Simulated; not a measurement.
# In₂PtSe₅: start and end of a relaxation

This trial cell of In₂PtSe₅ was written down by chemical analogy (P3m1, No. 156). Its size is a guess.

start.cif

```cif
data_structure
_symmetry_space_group_name_H-M 'P3m1'
_symmetry_Int_Tables_number 156
_cell_length_a 3.9000
_cell_length_b 3.9000
_cell_length_c 15.1000
_cell_angle_alpha 90.000
_cell_angle_beta 90.000
_cell_angle_gamma 120.000
_cell_volume 198.90
loop_
_atom_site_label
_atom_site_type_symbol
_atom_site_symmetry_multiplicity
_atom_site_Wyckoff_symbol
_atom_site_fract_x
_atom_site_fract_y
_atom_site_fract_z
_atom_site_occupancy
In1 In 1 b 0.33333 0.66667 0.66000 1
In2 In 1 c 0.66667 0.33333 0.37300 1
Pt1 Pt 1 a 0.00000 0.00000 0.00000 1
Se1 Se 1 c 0.66667 0.33333 0.91300 1
Se2 Se 1 b 0.33333 0.66667 0.08700 1
Se3 Se 1 a 0.00000 0.00000 0.73500 1
Se4 Se 1 b 0.33333 0.66667 0.49000 1
Se5 Se 1 a 0.00000 0.00000 0.28000 1
```

The calculation used DFT PBE, scalar-relativistic, plane waves, PAW. Cutoff 420 eV, Gaussian smearing, Γ-centred meshes. Cell and atoms relax first on a coarse mesh, the cell is then made exact in the group found at 0.06 to 0.08 Å, and last on a converged mesh; the steps can't lower the symmetry of their start. No spin polarisation.

end.cif

```cif
data_structure
_symmetry_space_group_name_H-M 'P3m1'
_symmetry_Int_Tables_number 156
_cell_length_a 3.9449
_cell_length_b 3.9449
_cell_length_c 16.6035
_cell_angle_alpha 90.000
_cell_angle_beta 90.000
_cell_angle_gamma 120.000
_cell_volume 223.77
loop_
_atom_site_label
_atom_site_type_symbol
_atom_site_symmetry_multiplicity
_atom_site_Wyckoff_symbol
_atom_site_fract_x
_atom_site_fract_y
_atom_site_fract_z
_atom_site_occupancy
In1 In 1 b 0.33333 0.66667 0.63586 1
In2 In 1 c 0.66667 0.33333 0.37909 1
Pt1 Pt 1 a 0.00000 0.00000 0.00998 1
Se1 Se 1 c 0.66667 0.33333 0.93758 1
Se2 Se 1 b 0.33333 0.66667 0.08262 1
Se3 Se 1 a 0.00000 0.00000 0.71563 1
Se4 Se 1 b 0.33333 0.66667 0.48244 1
Se5 Se 1 a 0.00000 0.00000 0.29480 1
```

The symmetry stays P3m1 (No. 156). The volume per atom grows by 12.5 %, from 24.9 to 28.0 Å³. The shortest distance goes from 2.52 Å (In–Se) to 2.55 Å (In–Se).

```
Volume per atom                            : 28.0 Å³
Density                                    : 6.1 g/cm³
Formation energy                           : −0.434 eV/atom
Gap on the 12×12×2 mesh of the 8-atom cell : 0.85 eV
```

The zero of energy is the elements' standard structures at the same level; no fitted shifts are applied. It lies below the elements, which doesn't yet make it stable against other compounds or structures.

The last run used Gaussian smearing of 0.02 eV. No dispersion correction is applied, so the spacing and binding between layers, chains or molecules are poorly described. Spin–orbit coupling, which can matter for Pt, is left out. Kohn–Sham gaps at this level usually fall short of measured ones. The reference form of Se is held partly by dispersion forces, which this level lacks. A later test with randomly moved atoms came back to the same energy, though modes that don't fit the test's cell weren't probed.

Timing: of two of the runs behind this (PBE cell relaxation; inputs of 8 atoms), the shorter took 16 s of wall time and the longer 4.6 min, on one thread of Intel Xeon 6975P-C (Granite Rapids). Launch command: `dft run input.yaml --threads 1 --pin off --max-ram 2560MiB --backend cpu --events-out ev --progress --plain --runs-dir out`. The hosts were shared, and the program was a development build.
